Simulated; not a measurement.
Computed with DFT PBE, scalar-relativistic, plane waves, PAW. All cells share a 420 eV cutoff and Γ-centred k meshes spaced at most about 0.3 Å⁻¹ (about 0.25 or finer for metals, 2π included). No spin polarisation.

Temperature and zero-point effects are left out.

Two relaxed structures of Zr3W4Se:

A.

```cif
data_structure
_symmetry_space_group_name_H-M 'P4mm'
_symmetry_Int_Tables_number 99
_cell_length_a 3.2307
_cell_length_b 3.2307
_cell_length_c 14.3495
_cell_angle_alpha 90.000
_cell_angle_beta 90.000
_cell_angle_gamma 90.000
_cell_volume 149.78
loop_
_atom_site_label
_atom_site_type_symbol
_atom_site_symmetry_multiplicity
_atom_site_Wyckoff_symbol
_atom_site_fract_x
_atom_site_fract_y
_atom_site_fract_z
_atom_site_occupancy
Zr1 Zr 1 b 0.50000 0.50000 0.86053 1
Zr2 Zr 1 a 0.00000 0.00000 0.28282 1
Zr3 Zr 1 b 0.50000 0.50000 0.12441 1
W1 W 1 b 0.50000 0.50000 0.40979 1
W2 W 1 a 0.00000 0.00000 0.51338 1
W3 W 1 b 0.50000 0.50000 0.62902 1
W4 W 1 a 0.00000 0.00000 0.73189 1
Se1 Se 1 a 0.00000 0.00000 0.00316 1
```

B.

```cif
data_structure
_symmetry_space_group_name_H-M 'P4/mmm'
_symmetry_Int_Tables_number 123
_cell_length_a 3.2473
_cell_length_b 3.2473
_cell_length_c 14.0885
_cell_angle_alpha 90.000
_cell_angle_beta 90.000
_cell_angle_gamma 90.000
_cell_volume 148.56
loop_
_atom_site_label
_atom_site_type_symbol
_atom_site_symmetry_multiplicity
_atom_site_Wyckoff_symbol
_atom_site_fract_x
_atom_site_fract_y
_atom_site_fract_z
_atom_site_occupancy
Zr1 Zr 1 b 0.00000 0.00000 0.50000 1
Zr2 Zr 2 h 0.50000 0.50000 0.86453 1
W1 W 2 g 0.00000 0.00000 0.26974 1
W2 W 2 h 0.50000 0.50000 0.37137 1
Se1 Se 1 a 0.00000 0.00000 0.00000 1
```

Task: Which arrangement of the elements on these sites is preferred, and by what margin?

Result: A is lower, by 22 meV/atom. The two share one framework of sites and differ in which element sits where. A has space group P4mm (No. 99), 18.7 Å³/atom and no gap on its mesh; B has space group P4/mmm (No. 123), 18.6 Å³/atom and no gap. Counting W or Zr atoms around Se (for each partner element, those within 1.25 times its shortest distance or 1.15 times the sum of covalent radii, where it is the nearest in units of that sum or under 1.3), A and B both have Se 8. In A, Zr on its first site has 4 W at 2.94 Å, 4 Se at 3.07 Å, 4 Zr at 3.23 Å, 1 W at 3.32 Å and 1 Zr at 3.79 Å; around W on its first site lie 4 W at 2.73 Å, 4 Zr at 2.92 Å and 5 W at 3.15–3.23 Å; Se has 4 Zr at 2.87 Å, 4 Zr at 3.07 Å and 4 Se at 3.23 Å; 5 more sites not described. In B, Zr on a site of symmetry 4/mmm is surrounded by 8 W at 2.93 Å, 2 W at 3.24 Å and 4 Zr at 3.25 Å; around W on its first site lie 4 W at 2.71 Å, 4 Zr at 2.98 Å, 1 Zr at 3.24 Å, 4 W at 3.25 Å and 1 Se at 3.80 Å; Se is surrounded by 8 Zr at 2.99 Å, 4 Se at 3.25 Å and 2 W at 3.80 Å; 2 more sites not described. Both come from invented guesses.

For metals, differences of a few meV/atom aren't resolved. Spin–orbit coupling, which can matter for W, is left out. Cells relaxed within their symmetry can be saddle points.
